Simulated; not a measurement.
**Heating and cooling a random packing of Ge5Bi3**

A packing of 16 atoms, thrown in at random and pushed apart as soft spheres with like charges further apart (6 Bi, 10 Ge) went through Langevin stages in a fixed cell of 24.36 Å³/atom, at one k point, without spin and with a Fermi–Dirac width of kT (0.05 eV at least). These are results of an electronic-structure code, DFT PBE, scalar-relativistic, plane waves, PAW, not measurements.

```json
{"thermostat (K)": "1390", "duration (fs)": "72", "friction (1/fs)": "0.030", "cutoff (eV)": "320", "mean T (K)": "1401", "mean P (GPa)": "9.3", "mean square displacement (Å²)": "0.07"}
{"thermostat (K)": "1390", "duration (fs)": "393", "friction (1/fs)": "0.030", "cutoff (eV)": "420", "mean T (K)": "1459", "mean P (GPa)": "9.2", "mean square displacement (Å²)": "0.31"}
{"thermostat (K)": "1000", "duration (fs)": "309", "friction (1/fs)": "0.030", "cutoff (eV)": "420", "mean T (K)": "1120", "mean P (GPa)": "8.2", "mean square displacement (Å²)": "0.24"}
{"thermostat (K)": "560", "duration (fs)": "327", "friction (1/fs)": "0.030", "cutoff (eV)": "420", "mean T (K)": "600", "mean P (GPa)": "7.1", "mean square displacement (Å²)": "0.15"}
{"thermostat (K)": "300", "duration (fs)": "465", "friction (1/fs)": "0.030", "cutoff (eV)": "420", "mean T (K)": "323", "mean P (GPa)": "6.0", "mean square displacement (Å²)": "0.06"}
```

Means run over the second half of a stage; pressure includes the kinetic part; displacements count from the stage's start, the atoms' common shift taken off. In so short a run the atoms moved about a bond length or less in the hot stages, so this is an annealed packing, not a quenched equilibrium liquid.

Cell and atoms were then relaxed on coarser meshes and computed once more: Settings: cutoff 420 eV, Γ-centred mesh 5×4×5 on the computed 16-atom cell, Gaussian smearing of 0.10 eV; no spin polarisation.

Problem. What structure is left?

Solution. One draw of many: 26.90 Å³/atom with no gap on the mesh, 0.25 eV/atom above the elements' standard states (static lattices, no corrections for gases) (a random packing after short dynamics, relaxed).

Counting as bonded all pairs within 1.2 times the summed covalent radii:

| atom → neighbour | mean count | mean length (Å) | spread (Å) |
| --- | --- | --- | --- |
| Bi → Bi | 2.00 | 3.34 | 0.09 |
| Bi → Ge | 3.17 | 2.99 | 0.12 |
| Ge → Bi | 1.90 | 2.99 | 0.12 |
| Ge → Ge | 2.60 | 2.62 | 0.06 |

Angles between all pairs of such bonds at an atom (mean ± spread): 99 ± 31° at Bi, 105 ± 25° at Ge.

```yaml
crystal:
  lattice:
    - [7.77881, 0.14424, -0.01379]
    - [0.13442, 7.85043, -0.22423]
    - [-0.04155, -0.26124, 7.05787]
  atoms:
    - { symbol: Ge, position: [0.25418, 0.29146, 0.39949] }
    - { symbol: Ge, position: [0.74262, 0.94095, 0.30540] }
    - { symbol: Ge, position: [0.22172, 0.30312, 0.76032] }
    - { symbol: Ge, position: [0.53574, 0.19854, 0.22669] }
    - { symbol: Ge, position: [0.87113, 0.26744, 0.77747] }
    - { symbol: Ge, position: [0.82622, 0.65608, 0.11656] }
    - { symbol: Ge, position: [0.11705, 0.59067, 0.31890] }
    - { symbol: Ge, position: [0.79516, 0.95405, 0.66258] }
    - { symbol: Ge, position: [0.54836, 0.25382, 0.86259] }
    - { symbol: Ge, position: [0.54863, 0.74595, 0.67886] }
    - { symbol: Bi, position: [0.73643, 0.45764, 0.44183] }
    - { symbol: Bi, position: [0.28534, 0.89337, 0.44743] }
    - { symbol: Bi, position: [0.02966, 0.69046, 0.74557] }
    - { symbol: Bi, position: [0.97589, 0.17638, 0.16966] }
    - { symbol: Bi, position: [0.45400, 0.58719, 0.02725] }
    - { symbol: Bi, position: [0.28388, 0.96967, 0.93673] }
```

The final mesh leaves forces up to 0.25 eV/Å and stresses up to 1.1 GPa: the relaxation ran on a coarser mesh, so the cell's shape, its bonds and its energy belong partly to that mesh.

The relaxation stopped before its thresholds.

Spin-orbit coupling is left out, which matters for the bands of heavy elements.

Cost: 6 runs of about 62 core-minutes in all (earlier runs that led there not counted), on Arm Neoverse V2 (shared hosts).